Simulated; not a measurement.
Trial structures of Ga2As5: starts and ends

All numbers below come from DFT PBE, scalar-relativistic, plane waves, PAW. All cells share a 420 eV cutoff and Γ-centred k meshes spaced about 0.3 Å⁻¹ or finer (0.25 for metals, 2π included). No spin polarisation in the final relaxations.

Each guess was relaxed in cell and atoms at zero pressure, within the symmetry of its start. These are static total energies at zero pressure. Coordination counts As atoms around Ga (those within 1.25 times the shortest such distance or 1.15 times the sum of covalent radii, 1.27 where that leaves under three; a plus sign parts nearer from farther groups; a slash parts the counts of unlike sites).

```csv
guess,made from,start group,V start (Å³/atom),end group,V end (Å³/atom),coordination at the end,gap on mesh (eV),E over the lowest end (meV/atom)
1,a cell proposed by chemical analogy,P-3m1,21.9,P-3m1,25.1,Ga 3+1/4,0,106
2,a cell proposed by chemical analogy,P-3m1,22.1,?,?,?,?,?
3,a cell proposed by chemical analogy,R-3m,22.0,R-3m,21.3,Ga 3+3,0,85
4,a cell proposed by chemical analogy,P3m1,22.1,P3m1,24.0,Ga 4,0,0
```

Guess 2 as it starts:

```
Ga As
1.0
     3.90000    0.00000    0.00000
    -1.95000    3.37750    0.00000
     0.00000    0.00000   23.50000
Ga As
4 10
Direct
  0.66667 0.33333 0.87230
  0.00000 0.00000 0.72770
  0.33333 0.66667 0.12770
  0.00000 0.00000 0.27230
  0.00000 0.00000 0.59790
  0.33333 0.66667 0.54470
  0.00000 0.00000 0.83190
  0.33333 0.66667 0.68720
  0.66667 0.33333 0.97660
  0.00000 0.00000 0.16810
  0.66667 0.33333 0.31280
  0.33333 0.66667 0.02340
  0.00000 0.00000 0.40210
  0.66667 0.33333 0.45530
```

Question: Predict the end of this guess and its energy over the lowest end.

Answer: It ends in space group P-3m1 (No. 164), with a = 3.958 Å, c = 25.187 Å, 24.4 Å³/atom and no gap; its coordination is Ga 4. It lies 57 meV/atom over the lowest end, above guess 4 and below guess 3. Counting As atoms around Ga, this end and the lowest (guess 4) both have Ga 4. This end and the lowest (guess 4) both hold As–As nets.

```
CELL_PARAMETERS angstrom
3.95826 0.00000 0.00000
-1.97913 3.42796 0.00000
0.00000 0.00000 25.18679
ATOMIC_POSITIONS crystal
Ga 0.66667 0.33333 0.87638
Ga 0.00000 0.00000 0.74107
Ga 0.33333 0.66667 0.12362
Ga 0.00000 0.00000 0.25893
As 0.00000 0.00000 0.59482
As 0.33333 0.66667 0.54460
As 0.00000 0.00000 0.84372
As 0.33333 0.66667 0.70461
As 0.66667 0.33333 0.97969
As 0.00000 0.00000 0.15628
As 0.66667 0.33333 0.29539
As 0.33333 0.66667 0.02031
As 0.00000 0.00000 0.40518
As 0.66667 0.33333 0.45540
```

The zero of energy is the elements' standard structures at the same level; no fitted shifts are applied.

Question: Is the lowest end bound against the elements?

Answer: Yes: its formation energy is −0.09 eV/atom. It lies below the elements, which doesn't yet make it stable against other compounds or structures.

Weakly bound directions are ill-defined at this level, which has no dispersion term (P3m1, P-3m1 at 24.4 Å³/atom, R-3m, P-3m1 at 25.1 Å³/atom), and this can change margins and order among such cells. In R-3m an odd number of electrons in the primitive cell allows no gap without spin; a larger cell or a magnetic state could open one. A magnetic state wasn't ruled out in cells without spin, among them R-3m. The reference form of As is held partly by dispersion forces, which this level lacks. Cells relaxed within their symmetry can be saddle points. A lower structure may well exist outside this small set. Some structure types and database cells were kept out of the candidates from the start, so a known form may be missing.

The two lowest ends both have fourfold Ga, while the 3+3 and 3+1/4 arrangements lie higher. This fits the preference of Ga for sp³ bonding to As, as in GaAs. Coordination isn't the whole account, since 57 meV/atom still separates the two fourfold ends. In the relaxed guess 2, GaAs-like slabs alternate with arsenic double layers resembling grey arsenic. Sharing one in-plane lattice probably stretches the arsenic nets and costs some energy.

Counting two-electron bonds and As lone pairs gives this cell a filled-shell description, so its missing gap doesn't come from an odd electron count. Overlap of As p bands within and between the nets, as in semimetallic grey arsenic, is a likely origin, though PBE's tendency to underestimate gaps may also contribute.

The formation energy of −0.09 eV/atom shows that Ga–As bonding outweighs the loss of elemental bonding, but the decisive comparison is with GaAs plus arsenic. As GaAs is the established compound of this system, decomposition into that mixture is the probable outcome.

Run times: 8 of the runs behind this (PBE cell relaxation; inputs of 7 to 14 atoms) took 80 s to 20 min of wall time each (median 4.8 min), on one thread of AMD EPYC 7R43 (Zen 3). Launch command: `dft run input.yaml --threads 1 --pin off --max-ram 2560MiB --backend cpu --events-out ev --progress --plain --runs-dir out`. The hosts were shared with other jobs. The program was a development build.
